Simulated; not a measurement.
## ThSO (PbFCl-type structure)

The computed numbers are results of PBE with spin–orbit coupling (two-component spinors) in a plane-wave PAW code at 420 eV, Γ-centred 6×6×4 mesh, 0.05 eV Gaussian smearing. The datasets are the program's generated set soft_2.

```
Th O S
1.0
     3.97692    0.00000    0.00000
     0.00000    3.97692    0.00000
     0.00000    0.00000    6.78186
Th O S
2 2 2
Direct
  0.50000 0.00000 0.19989
  0.00000 0.50000 0.80011
  0.00000 0.00000 0.00000
  0.50000 0.50000 0.00000
  0.50000 0.00000 0.63794
  0.00000 0.50000 0.36206
```

The start was a prototype's sites filled with these elements; the Crystallography Open Database holds the compound in this structure.

The cell is relaxed to zero pressure at this level.

Path: Γ–X–M–Γ–Z–R–A–Z | X–R | M–A, with Γ = (0.000, 0.000, 0.000), X = (0.000, 0.500, 0.000), M = (0.500, 0.500, 0.000), Z = (0.000, 0.000, 0.500), R = (0.000, 0.500, 0.500), A = (0.500, 0.500, 0.500) in reciprocal vectors of the calculation's cell.

**Question.** Is it a metal or an insulator, and if it has a gap, where are the band edges on this path?

**Answer.** An insulator with a gap of 1.00 eV on the path, the valence band topping at Γ and the conduction band bottoming at Γ; the smallest direct gap is 1.00 eV.

Levels between -5 and 2 eV from the Fermi level at the path's named points:
| point | below E_F (eV) | above E_F (eV) |
| --- | --- | --- |
| Γ | -3.75 -3.75 -3.71 -3.71 -3.55 -3.55 -2.65 -2.65 -2.27 -2.27 -0.96 -0.96 -0.50 -0.50 -0.50 -0.50 | 0.50 0.50 1.86 1.86 |
| X | -4.64 -4.64 -4.64 -4.64 -4.26 -4.26 -4.26 -4.26 -2.76 -2.76 -2.76 -2.76 -2.56 -2.56 -2.56 -2.56 -1.91 -1.91 -1.91 -1.91 |  |
| M | -3.95 -3.95 -3.95 -3.95 -3.52 -3.52 -3.52 -3.52 -3.46 -3.46 -3.46 -3.46 -2.53 -2.53 -2.53 -2.53 -1.62 -1.62 -1.62 -1.62 |  |
| Z | -4.85 -4.85 -4.02 -4.02 -3.98 -3.98 -2.56 -2.56 -2.07 -2.07 -1.90 -1.90 -1.73 -1.73 -1.24 -1.24 -1.03 -1.03 | 1.15 1.15 1.24 1.24 |
| R | -4.80 -4.80 -4.80 -4.80 -4.68 -4.68 -4.68 -4.68 -2.78 -2.78 -2.78 -2.78 -2.35 -2.35 -2.35 -2.35 -1.72 -1.72 -1.72 -1.72 |  |
| A | -4.23 -4.23 -4.23 -4.23 -3.52 -3.52 -3.52 -3.52 -3.40 -3.40 -3.40 -3.40 -1.79 -1.79 -1.79 -1.79 -1.42 -1.42 -1.42 -1.42 |  |

Formal charges Th⁴⁺, O²⁻, S²⁻ balance and leave closed shells on every ion, so a band insulator is expected, and the gap is 1.00 eV.

Within 0.6 eV of the edges the projected states are 73 % S 3p at the top of the valence band and 53 % Th 6d at the bottom of the conduction band. The valence edge mixes anion p with metal states, so the bond is partly covalent and the gap isn't a plain transfer from S to Th.

Semilocal functionals underestimate band gaps, commonly by a third or more.

Run time: the run behind this (6 atoms in its input, 2 SCF iterations) took 65 s of wall time on 8 threads (processor not recorded). The program was a development build.
